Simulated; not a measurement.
# VF2: two electronic states of one cell

An SCF can end in more than one state. Here VF2, a borrowed structure type, volume estimated, is run from each state found earlier: which lies lowest, and what else changes?

All numbers below are computed with an electronic-structure code (DFT, PBE, with U_eff = 2.44 eV on V d and an intersite V, plane waves, PAW).

## (1) The system as given

Symmetry: P4_2/mnm, No. 136, tetragonal system. Conventional cell: a = 4.885 Å, b = 4.885 Å, c = 3.308 Å, α = 90.00°, β = 90.00°, γ = 90.00°. V (site symmetry mmm) has 6 F at 2.11 to 2.13 Å as nearest neighbours. F (site symmetry m2m) is surrounded by 3 V at 2.11 to 2.13 Å.

The coordinates stand in the input below.

The states: A, V1 up, V2 up (collinear spin); B, V1 down, V2 up (collinear spin). Each run reads its own saved solution as saved_state.

## (2) State A: the run

File input.yaml:

```yaml
crystal:
  lattice:
    - [4.885309, 0.0, 0.0]
    - [0.0, 4.885309, 0.0]
    - [0.0, 0.0, 3.308413]
  atoms:
    - { symbol: V, position: [0.0, 0.0, 0.0] }
    - { symbol: V, position: [0.5, 0.5, 0.5] }
    - { symbol: F, position: [0.306, 0.306, 0.0] }
    - { symbol: F, position: [0.194, 0.806, 0.5] }
    - { symbol: F, position: [0.694, 0.694, 0.0] }
    - { symbol: F, position: [0.806, 0.194, 0.5] }
  symmetry: { detect: false, time_reversal: true }
kpoints:
  mp_grid: { grid: [4, 4, 5], shift: [0.0, 0.0, 0.5] }
magnetization:
  spin_polarized: true
scf:
  occupations: { method: fermi_dirac }
  lower_state_search: "off"
  max_iter: 200
hamiltonian:
  pseudopotentials: { kind: paw }
  xc: pbe
  hubbard:
    projectors: all-electron-ortho-atomic
    sites: [{ species: V, l: d, u_eff: 2.44 }, { species: F, l: p, u_eff: 0.0 }]
    v: [{ species: [V, F], l: [d, p], v: 1.24, r_cut: 2.537 }]
basis:
  ecutwfc: 420
  fft_grid_basis: typed
output:
  forces: true
  stress: true
  eigenvalues: true
  bader: true
  populations: true
  elf: true
  write_potential: true
  volumetric_format: npy
  dos:
    e_range: [-12, 8]
    de: 0.05
    projected: { site_lists: { F: [F], V: [V] } }
checkpoint:
  read: saved_state
```

The program printed, shortened:

```text
Warning: checkpoint.read: basis.xc_grid differs: saved 1, current 2 (points along each axis for each point of the dense box; where the key is left out runs that use forces, runs that use the stress, dielectric runs by a finite field, finite-displacement phonons, runs of [...]
Warning: RAYON_NUM_THREADS=1 ignored (pool sized by the plan → 1); use --threads N
V: projections on atomic orbitals take those of the free atom [Ne] 3s2 3p6 3d3 4s2, of charge +0.00 (hamiltonian.pseudopotentials.projection_atoms); the dataset's partial waves leave at most 5.8e-7 of an orbital's norm unspanned inside its sphere
F: projections on atomic orbitals take those of the free atom [He] 2s2 2p5, of charge +0.00 (hamiltonian.pseudopotentials.projection_atoms); the dataset's partial waves leave at most 1.6e-8 of an orbital's norm unspanned inside its sphere
band count auto-derived: 36 (N_el = 54.0; filled up to band 27; 33 by the electrons, moments and atoms)
[...]
Pseudopotentials: kind: paw
Pseudopotential: V, paw, valence charge 13, recommended cutoff 420 eV (normal), V.paw
Pseudopotential: F, paw, valence charge 7, recommended cutoff 420 eV (normal), F.paw
Functional definition: PBE
[...]
Crystal: 6 atoms, lattice volume = 78.959 Å³
Basis set: ecut = 420 eV, 1519 PW (Γ), exchange–correlation on 72×72×48 points (8 copies of the dense FFT grid, shifted against one another)
Bands: 36, of which v1, the nominal top of the filled ones, is band 27 counted from 1 (26 counted from 0)
Symmetry: 1 space group operations
k-points: 42 of 80 (time reversal used)
[...]
Per-site moments (μB) at R_I (Å): [(2.2843212474610763, 0.8720721465720424), (2.2843202105150646, 0.8720721465720426), (0.02613560531747223, 0.8720721465720424), (0.026135844597815264, 0.8720721465720426), (0.02613560468930536, 0.8720721465720427), (0.026135840847512592, 0.8720721465720426)]
Free energy (F): -9061.587078 eV
[...]
E sigma→0 (E₀):  -9061.587075 eV
Entropy (-TS):   -0.000005 eV (-0.001 meV/atom)
Fermi energy:    8.677082 eV
[...]
--- Forces (eV/Å), atoms counted from 1 ---
  atom   1  V      0.00000003     0.00000012     0.00000006
  atom   2  V      0.00000013    -0.00000004    -0.00000001
  atom   3  F      0.03326312     0.03327604     0.00001793
  atom   4  F     -0.03326513     0.03327910    -0.00002903
  atom   5  F     -0.03326308    -0.03327604    -0.00001792
  atom   6  F      0.03326510    -0.03327915     0.00002903
[...]
--- Stress (GPa, compression-positive) ---
       -1.584783       0.000001       0.000073
        0.000025      -1.584757      -0.000001
        0.000035      -0.000003      -2.537897
  P = ⅓ Tr σ = -1.9025 GPa (-19.025 kbar)
--- Band table (eV; the first three rows and the last of 84) ---
[...]
Occupation matrices written to <dir>
--- Löwdin populations: 6 sites ---
  site symbol       q [e]    m [muB]
     0      V     11.8178     2.9573
     1      V     11.8178     2.9573
     2      F      7.5575     0.0156
     3      F      7.5575     0.0156
     4      F      7.5575     0.0156
     5      F      7.5575     0.0156
  spilling = 0.002488 (of n_electrons = 54.000000)
--- Bader charges: 6 sites ---
  site symbol  charge [e]  shift [e]    m [muB]
     0      V      1.5754     0.0022     2.7730
     1      V      1.5754     0.0022     2.7730
     2      F     -0.7877     0.0011     0.1135
     3      F     -0.7877     0.0011     0.1135
     4      F     -0.7877     0.0011     0.1135
     5      F     -0.7877     0.0011     0.1135
  estimated error of the sums over rays = 1.7e-4 e
```

It took 72 s on 1 thread of an x86-64 CPU, shared host; peak memory 0.53 GiB.

## (3) What state A looks like

States per cell by energy window, from dos.tsv and pdos.tsv (tetrahedra; eV from the Fermi level):

```
from    to  total    up  down   F p   V d
-8.0  -7.0  10.06  4.71  5.34  9.26  0.62
-7.0  -6.0   7.50  3.57  3.94  7.27  0.19
-6.0  -5.0   0.04  0.00  0.04  0.04  0.00
-5.0  -4.0   0.00  0.00  0.00  0.00  0.00
-4.0  -3.0   0.00  0.00  0.00  0.00  0.00
-3.0  -2.0   0.53  0.53  0.00  0.02  0.50
-2.0  -1.0   5.47  5.47  0.00  0.40  5.05
-1.0   0.0   0.00  0.00  0.00  0.00  0.00
 0.0   1.0   0.00  0.00  0.00  0.00  0.00
 1.0   2.0   0.73  0.71  0.02  0.02  0.49
 2.0   3.0   3.66  3.02  0.64  0.29  2.86
```

By element, from the tables in the log (a charge is positive for electrons lost): Löwdin charges also hold the electrons that the projection spills.

```
element  atoms  Bader charge (e)  Bader volume (Å³)  Löwdin charge (e)  Bader moment, size (μB)
      V      2             +1.58               11.2              +1.18                     2.77
      F      4             -0.79               14.1              -0.56                     0.11
```

Löwdin charges rest on a small set of atomic orbitals that misses 0.2 % of the electrons, so they need not add up to the cell's charge and can differ from Bader's even in sign.

Eigenvalues of the corrected shells' occupation matrices:

```
atom  shell  spin               eigenvalues
  V1      d    up  0.12 0.12 0.99 0.99 1.00
  V1      d  down  0.03 0.03 0.04 0.10 0.10
  V2      d    up  0.12 0.12 0.99 0.99 1.00
  V2      d  down  0.03 0.03 0.04 0.10 0.10
  F3      p    up            0.92 0.93 0.99
  F3      p  down            0.92 0.93 0.97
  F4      p    up            0.92 0.93 0.99
  F4      p  down            0.92 0.93 0.97
  F5      p    up            0.92 0.93 0.99
  F5      p  down            0.92 0.93 0.97
  F6      p    up            0.92 0.93 0.99
  F6      p  down            0.92 0.93 0.97
```

The main site moments: V1 up, V2 up.

## (4) State B: the run

Edit input.yaml of step 2 so:

```diff
@@ -6,4 +6,4 @@
   atoms:
-    - { symbol: V, position: [0.0, 0.0, 0.0] }
-    - { symbol: V, position: [0.5, 0.5, 0.5] }
+    - { symbol: V, position: [0.0, 0.0, 0.0], spin: 2.0 }
+    - { symbol: V, position: [0.5, 0.5, 0.5], spin: 2.0 }
     - { symbol: F, position: [0.306, 0.306, 0.0] }
@@ -15,2 +15,13 @@
   mp_grid: { grid: [4, 4, 5], shift: [0.0, 0.0, 0.5] }
+  band_path:
+    path:
+      - [0.0, 0.0, 0.0]
+      - [0.0, 0.5, 0.0]
+      - [0.5, 0.5, 0.0]
+      - [0.0, 0.0, 0.0]
+      - [0.0, 0.0, 0.5]
+      - [0.0, 0.5, 0.5]
+      - [0.5, 0.5, 0.5]
+      - [0.0, 0.0, 0.5]
+    npoints: 7
 magnetization:
```

The program printed, shortened:

```text
Warning: checkpoint.read: basis.xc_grid differs: saved 1, current 2 (points along each axis for each point of the dense box; where the key is left out runs that use forces, runs that use the stress, dielectric runs by a finite field, finite-displacement phonons, runs of [...]
Warning: RAYON_NUM_THREADS=1 ignored (pool sized by the plan → 1); use --threads N
V: projections on atomic orbitals take those of the free atom [Ne] 3s2 3p6 3d3 4s2, of charge +0.00 (hamiltonian.pseudopotentials.projection_atoms); the dataset's partial waves leave at most 5.8e-7 of an orbital's norm unspanned inside its sphere
F: projections on atomic orbitals take those of the free atom [He] 2s2 2p5, of charge +0.00 (hamiltonian.pseudopotentials.projection_atoms); the dataset's partial waves leave at most 1.6e-8 of an orbital's norm unspanned inside its sphere
[...]
Pseudopotentials: kind: paw
Pseudopotential: V, paw, valence charge 13, recommended cutoff 420 eV (normal), V.paw
Pseudopotential: F, paw, valence charge 7, recommended cutoff 420 eV (normal), F.paw
Functional definition: PBE
[...]
Crystal: 6 atoms, lattice volume = 78.959 Å³
[...]
WARN: the starting moments were not kept: 1 of 2 ended reversed and 1 kept their direction, counting a site from 0.1 of the cell's largest site moment. The largest reversed, site 0 (counted from 0, in the order of the report's site_moments_mub), started with +2.0 μB and closes at -2.3e0 [...]
  atom   2  V     -0.00000009     0.00000008    -0.00000001
  atom   3  F      0.04234420     0.04233657     0.00000775
  atom   4  F     -0.04233661     0.04233244    -0.00000551
  atom   5  F     -0.04234421    -0.04233656    -0.00000775
  atom   6  F      0.04233662    -0.04233240     0.00000549
[...]
--- Stress (GPa, compression-positive) ---
       -1.747196      -0.000012       0.000061
        0.000004      -1.747193       0.000001
        0.000008       0.000001      -2.567232
  P = ⅓ Tr σ = -2.0205 GPa (-20.205 kbar)
--- Band table (eV; the first three rows and the last of 84) ---
[...]
Occupation matrices written to <dir>
--- Löwdin populations: 6 sites ---
  site symbol       q [e]    m [muB]
     0      V     11.8184    -2.9405
     1      V     11.8184     2.9405
     2      F      7.5573     0.0037
     3      F      7.5573    -0.0037
     4      F      7.5573     0.0037
     5      F      7.5573    -0.0037
  spilling = 0.002483 (of n_electrons = 54.000000)
--- Bader charges: 6 sites ---
  site symbol  charge [e]  shift [e]    m [muB]
     0      V      1.5761     0.0023    -2.7556
     1      V      1.5761     0.0023     2.7556
     2      F     -0.7880     0.0011     0.0326
     3      F     -0.7880     0.0011    -0.0326
     4      F     -0.7880     0.0011     0.0326
     5      F     -0.7880     0.0011    -0.0326
  estimated error of the sums over rays = 1.7e-4 e
```

It took 90 s on 1 thread of an x86-64 CPU, shared host; peak memory 0.61 GiB.

## (5) State B: levels and charges

States per cell by energy window, from dos.tsv and pdos.tsv (tetrahedra; eV from the Fermi level):

```
from    to  total    up  down   F p   V d
-8.0  -7.0   9.77  4.89  4.89  9.00  0.61
-7.0  -6.0   7.39  3.70  3.70  7.17  0.19
-6.0  -5.0   0.01  0.00  0.00  0.01  0.00
-5.0  -4.0   0.00  0.00  0.00  0.00  0.00
-4.0  -3.0   0.00  0.00  0.00  0.00  0.00
-3.0  -2.0   0.04  0.02  0.02  0.00  0.03
-2.0  -1.0   5.97  2.98  2.98  0.43  5.51
-1.0   0.0   0.00  0.00  0.00  0.00  0.00
 0.0   1.0   0.00  0.00  0.00  0.00  0.00
 1.0   2.0   0.32  0.16  0.16  0.01  0.11
 2.0   3.0   4.39  2.20  2.20  0.27  3.58
```

By element, from the tables in the log (a charge is positive for electrons lost): Löwdin charges also hold the electrons that the projection spills.

```
element  atoms  Bader charge (e)  Bader volume (Å³)  Löwdin charge (e)  Bader moment, size (μB)
      V      2             +1.58               11.2              +1.18                     2.76
      F      4             -0.79               14.1              -0.56                     0.03
```

Löwdin charges rest on a small set of atomic orbitals that misses 0.2 % of the electrons, so they need not add up to the cell's charge and can differ from Bader's even in sign.

Eigenvalues of the corrected shells' occupation matrices:

```
atom  shell  spin               eigenvalues
  V1      d    up  0.03 0.04 0.04 0.10 0.10
  V1      d  down  0.12 0.12 0.99 1.00 1.00
  V2      d    up  0.12 0.12 0.99 1.00 1.00
  V2      d  down  0.03 0.04 0.04 0.10 0.10
  F3      p    up            0.92 0.93 0.98
  F3      p  down            0.91 0.94 0.97
  F4      p    up            0.91 0.94 0.97
  F4      p  down            0.92 0.93 0.98
  F5      p    up            0.92 0.93 0.98
  F5      p  down            0.91 0.94 0.97
  F6      p    up            0.91 0.94 0.97
  F6      p  down            0.92 0.93 0.98
```

The main site moments: V1 down, V2 up.

## (6) The states side by side

```
state  free energy (meV/atom)  largest site moment (μB)  size of the net moment (μB/cell)  gap (eV)  pressure (GPa)  largest force (eV/Å)  SCF cycles
    A                     1.2                      2.28                              6.00      2.02            -1.9                  0.05           8
    B                     0.0                      2.27                              0.00      2.48            -2.0                  0.06          10
```

What this shows: State B wins by 1.2 meV per atom over A. Gaps that take in a band path and gaps read on the mesh alone aren't sampled alike. Every run converged, so convergence alone does not show that a state is the lowest.
